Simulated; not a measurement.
The system is TiTe.

```
Ti Te
1.0
     0.00000    3.05007    3.05007
     3.05007    0.00000    3.05007
     3.05007    3.05007    0.00000
Ti Te
1 1
Direct
  0.50000 0.50000 0.50000
  0.00000 0.00000 0.00000
```

The cell comes from a database or a generator and needn't be the stable form of this composition.

| Quantity | Value |
| --- | --- |
| Program | unnamed code |
| Task | relaxation of cell and atoms |
| Functional | PBE |
| Potentials or basis | built-in PAW |
| Cutoff | 420 eV (not typed: the program's choice for these potentials) |
| k mesh | 6 × 6 × 6 |
| Occupations | fermi-dirac, width 0.05 eV |
| Spin | no spin polarisation |

At the start: volume 28.37 Å³/atom.

Q: Where does the relaxation end?

A: It ends after 6 steps and the volume is 22.60 Å³/atom (-20.4 %); space group Fm-3m (No. 225, to 0.05 Å).

Step by step:
| step | energy change (eV) | largest force (eV/Å) | volume (Å³) |
| --- | --- | --- | --- |
| 1 | 0.0000 | 0.0000 | 56.75 |
| 2 | -0.4136 | 0.0000 | 48.85 |
| 3 | -0.4553 | 0.0000 | 43.25 |
| 4 | -0.4768 | 0.0000 | 45.47 |
| 5 | -0.4773 | 0.0000 | 45.19 |
| 6 | -0.4757 | 0.0000 | 45.19 |

Final structure:
```yaml
crystal:
  lattice:
    - [0.00000, 2.82712, 2.82712]
    - [2.82712, 0.00000, 2.82712]
    - [2.82712, 2.82712, 0.00000]
  atoms:
    - { symbol: Ti, position: [0.50000, 0.50000, 0.50000] }
    - { symbol: Te, position: [0.00000, 0.00000, 0.00000] }
```

Caveat: the volume moved by over 15 %; the plane-wave basis is chosen anew once the cell has moved, so the energies of steps on either side of that aren't comparable.

The PBE cell relaxation behind this (2 atoms in its input) needed 5.2 s (wall time) on 2 threads of Arm Neoverse V1, with a peak memory of 0.33 GiB. Command: `dft run input.yaml --threads 2 --pin off --max-ram 5632MiB --backend cpu --events-out ev --progress --plain --runs-dir out`. The host was shared, and the program was a development build.
